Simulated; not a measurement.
**TlBS$_{3}$: settings compared**

Launch command:

```bash
dft run input.yaml --threads 1 --pin off --max-ram 2560MiB --backend cpu --events-out ev --progress --plain --runs-dir out
```

Input:

```yaml
crystal:
  lattice:
    - [-2.735183, 0.0, 6.178124]
    - [5.925395, 0.0, 0.0]
    - [1.595106, 5.818057, 3.089062]
  atoms:
    - { symbol: S, position: [0.07831, 0.09689, 0.86722] }
    - { symbol: S, position: [0.94553, 0.46411, 0.13278] }
    - { symbol: B, position: [0.7241, 0.8051, 0.0478] }
    - { symbol: B, position: [0.7719, 0.3529, 0.9522] }
    - { symbol: S, position: [0.51661, 0.96001, 0.10538] }
    - { symbol: S, position: [0.62199, 0.56539, 0.89462] }
    - { symbol: S, position: [0.69343, 0.57983, 0.33474] }
    - { symbol: S, position: [0.02817, 0.41457, 0.66526] }
    - { symbol: Tl, position: [0.11348, 0.0855, 0.35108] }
    - { symbol: Tl, position: [0.46456, 0.93658, 0.64892] }
  symmetry: { tolerance: 0.0003 }
kpoints:
  mp_grid: { grid: [4, 4, 4], shift: [0, 0, 0] }
magnetization:
  spin_polarized: false
scf:
  occupations: { method: fermi_dirac, width: 0.0162 }
hamiltonian:
  pseudopotentials: { kind: paw }
  xc: r2scan
basis:
  ecutwfc: 500
output:
  forces: true
  stress: true
  eigenvalues: true
  write_density: true
  write_potential: true
  elf: true
  volumetric_format: npy
```

Origin of the cell: a known structure type with other elements, at an estimated volume, so it need not be a known compound.

Output of this run (shortened):

```
SCF iter   1: F=—  HF=-28669.038020 eV  Δρ=6.65e-3  dr2=8.43e-2  dr2_τ=1.96e-1
SCF iter   2: F=—  HF=-28669.124761 eV  Δρ=3.31e-3  dr2=1.59e-2  dr2_τ=9.32e-4  defer=79
SCF iter   3: F=—  HF=-28669.122230 eV  Δρ=7.50e-4  dr2=9.04e-4  dr2_τ=5.39e-5  defer=79
SCF iter   4: F=—  HF=-28669.122371 eV  Δρ=1.38e-4  dr2=5.55e-5  dr2_τ=4.86e-6  defer=79
SCF iter   5: F=—  HF=-28669.122308 eV  Δρ=4.53e-5  dr2=6.01e-6  dr2_τ=4.74e-7  defer=79
SCF iter   6: F=—  HF=-28669.122310 eV  Δρ=1.34e-5  dr2=6.20e-7  dr2_τ=4.55e-8  defer=79
SCF iter   7: F=-28669.122311 eV  HF=-28669.122311 eV  Δρ=3.32e-6  dr2=3.16e-8  dr2_τ=2.04e-9
SCF 1 converged in 7 iterations: F = -28669.122311 eV  dr2 = 3.16e-8
SCF converged after 7 iterations
Free energy (F): -28669.122311 eV
Harris-Foulkes:  -28669.122311 eV  (|F-HF|=8.48e-10)
Internal energy: -28669.122311 eV  (E = F + TS)
E sigma→0 (E₀):  -28669.122311 eV
Fermi energy:    6.387389 eV
--- Per-component energies (eV) ---
  E_band       = -113.232306
  E_kinetic    = 1387.782307
  E_local      = -2893.972201  (includes V_loc(G=0)·N_el)
  E_nonlocal   = 828.775998
  E_hartree    = 1026.811845
  E_xc         = -1046.266172
  E_vxc        = -957.213301  (∫ρ·V_xc dr)
  E_paw        = -24195.067360  (= ΣΔE_a)
  E_vpaw       = -587.243901  (= ΣTr[D̂ρ^β])
  E_aug_tail   = 0.000038  (compensation charges beyond the density's cutoff)
  E_vtau       = 55.015260  (kinetic-family band-sum trace: ∫τ·v_τ [+ j·A + Jᵃ·Aᵃ] dr)
  E_ewald      = -3778.570802
  E_core_change = 1.384037  (= ΣΔE_core)
  E_smearing   = -0.000000  (= −TS)
  Σ components = -28669.122311   (vs F -28669.122311, Δ=0.00e0)
--- Forces (eV/Å), atoms counted from 1 ---
  atom   1  S      1.141754    -0.384606    -1.355495
  atom   2  S      1.141754     0.384606    -1.355495
[… 3 lines left out …]
  atom   6  S     -0.097924     0.549364     1.066528
  atom   7  S     -0.887054    -1.617191     0.412280
  atom   8  S     -0.887054     1.617191     0.412280
  atom   9  Tl    -0.023045    -0.027845     0.000698
  atom  10  Tl    -0.023045     0.027845     0.000698
  max |Σ_I F_I| component: 2.56e-5 eV/Å
--- Stress (GPa, compression-positive) ---
       -5.275925      -0.000000       1.891973
       -0.000000      -3.161440       0.000000
        1.891973       0.000000      -2.989296
  P = ⅓ Tr σ = -3.8089 GPa (-38.089 kbar)
```

The same input was run again with these changes:

1. `basis.xc_grid` default → 1; `total_charge` default → 1
2. `scf.occupations.width` 0.0162 → default; `scf.occupations.method` fermi_dirac → tetrahedron_uncorrected; `kpoints.mp_grid.shift` [0, 0, 0] → [0.5, 0.5, 0.5]
3. `total_charge` default → -1
4. `scf.initial_density.chi_scale` default → 0.0

```csv
run,end,SCF iterations,P (GPa),max force component (eV/Å),moment (μB),ΔE(σ→0) (meV/atom)
base,converged,7,-3.81,1.617,–,0
1,converged,9,–,1.708,–,–
2,converged,7,-3.81,1.617,–,-0.14
3,converged,9,–,0.931,–,–
4,converged,9,-3.81,1.617,–,0.00
```

Energies are compared only where functional, datasets, charge and starting cell are the same.

Caveats of the base run: no spin-orbit coupling, though heavy elements are present.

Run 1: charged cell with a uniform background, whose pressure depends on convention; no moments, though an odd count or open d shells may carry them; the k mesh is coarse if the cell is a metal.
Run 3: charged cell with a uniform background, whose pressure depends on convention; no moments, though an odd count or open d shells may carry them; the k mesh is coarse if the cell is a metal.

Time of the base run: 63 s on 1 thread of Arm Neoverse V1 (shared host), peak memory 0.9 GiB, from the program's own first density.
